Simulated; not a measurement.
Level of theory: DFT PBE, scalar-relativistic, plane waves, PAW, and for the lanthanide a 4f-in-core norm-conserving potential. Settings: cutoff 660 eV, Γ-centred meshes spaced at most about 0.3 Å⁻¹, and about 0.25 Å⁻¹ or finer for metals (2π included), Gaussian smearing. No spin polarisation.

Temperature and zero-point effects are left out.

Question: Order these relaxed structures of Pr2F3 by energy, lowest first, with the energy over the lowest of them.
1.

```xyz
5
Lattice="3.7857 0.0000 0.0000 0.0000 3.7857 0.0000 0.0000 0.0000 6.4345" Properties=species:S:1:pos:R:3 pbc="T T T"
Pr    1.8928    0.0000    1.5335
Pr    0.0000    1.8928    4.9009
F     0.0000    1.8928    2.4611
F     1.8928    0.0000    3.9734
F     1.8928    1.8928    0.0000
```

2.

```xyz
5
Lattice="3.8195 0.0000 0.0000 -1.9097 3.3077 0.0000 0.0000 0.0000 6.9274" Properties=species:S:1:pos:R:3 pbc="T T T"
Pr    1.9097    1.1026    5.4352
Pr    0.0000    2.2052    1.4922
F     1.9097    1.1026    2.7473
F     0.0000    2.2052    4.1801
F     0.0000    0.0000    0.0000
```

Answer: 1 (0 meV/atom), 2 (105 meV/atom). Forms: cell 1 P-4m2; cell 2 La2O3 (A sesquioxide) type, P-3m1. Counting F atoms around Pr (those within 1.25 times the shortest such distance or 1.15 times the sum of covalent radii, 1.27 where that leaves under three; a plus sign parts nearer from farther groups): cell 1 has Pr 3+4; cell 2 has Pr 7. Both come from invented guesses.

In P-4m2, P-3m1 an odd number of valence electrons (the lanthanide is held trivalent, its 4f shell in the core) allows no gap without spin; another valence of the lanthanide, a larger cell or a magnetic state could open one. A magnetic state wasn't ruled out in cells without spin, among them P-4m2, P-3m1. Cells relaxed within their symmetry can be saddle points. Some types were kept out of the candidates beforehand, so the set may lack a known form.

The lanthanide is trivalent by construction, without f bands, f moments or other valences.
